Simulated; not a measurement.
# Calculated ¹⁴N nuclear quadrupole resonance for Mo₂N at a changed volume

Cell: a COD entry, relaxed with PBE at fixed cell and then changed (volume scaled by 0.94, ions relaxed).

```cif
data_Mo2N
_symmetry_space_group_name_H-M 'I4_1/amd:1'
_symmetry_Int_Tables_number 141
_cell_length_a 4.1143
_cell_length_b 4.1143
_cell_length_c 7.8367
_cell_angle_alpha 90.000
_cell_angle_beta 90.000
_cell_angle_gamma 90.000
loop_
_atom_site_label
_atom_site_type_symbol
_atom_site_symmetry_multiplicity
_atom_site_Wyckoff_symbol
_atom_site_fract_x
_atom_site_fract_y
_atom_site_fract_z
Mo Mo 8 e 0.0000 0.0000 0.2629
N N 4 a 0.0000 0.0000 0.0000
```

One atom of each set is listed; the run and its k-mesh use a cell of 6 atoms with edges of 4.88, 4.88, 4.88 Å.

Level of theory: DFT, PBE, plane waves and PAW, scalar-relativistic, 420 eV cutoff, Γ-centred 16×16×16 k-points, Fermi–Dirac smearing 0.05 eV.

¹⁴N: I = 1, Q = 20.44 mb (year-2017 value). Static lattice, zero field.

**Question.** Predict the zero-field ¹⁴N lines of each site.

**Answer.** For I = 1 the lines are ν± = (3/4)|C_Q|(1 ± η/3) and ν₀ = |C_Q|η/2.

| site | atoms | V_zz (10²¹ V/m²) | C_Q (MHz) | η | line frequencies (MHz) |
| --- | --- | --- | --- | --- | --- |
| N | 2 | 1.61 | 0.795 | 0.00 | 0.596 |

An axis of threefold or higher order runs through N, so V_zz lies along it and η is zero.

With no gap above 0.1 eV, as in a metal, the gradients can converge slowly in k. Without spin–orbit coupling (the program notes it for Mo) the gradients can shift by some per cent, and by up to a factor of two, as the program warns. At this changed cell the PBE pressure is 34 GPa.

The relaxation (3 steps) took 65 s of wall time (65 s of CPU time) and 1.1 GiB at its peak, on 1 thread of Intel Xeon 6975P-C (Granite Rapids) (x86_64; 16 cores open to the job, memory cap 3.0 GiB, no GPU), a shared host with a load of 0.6 a core.
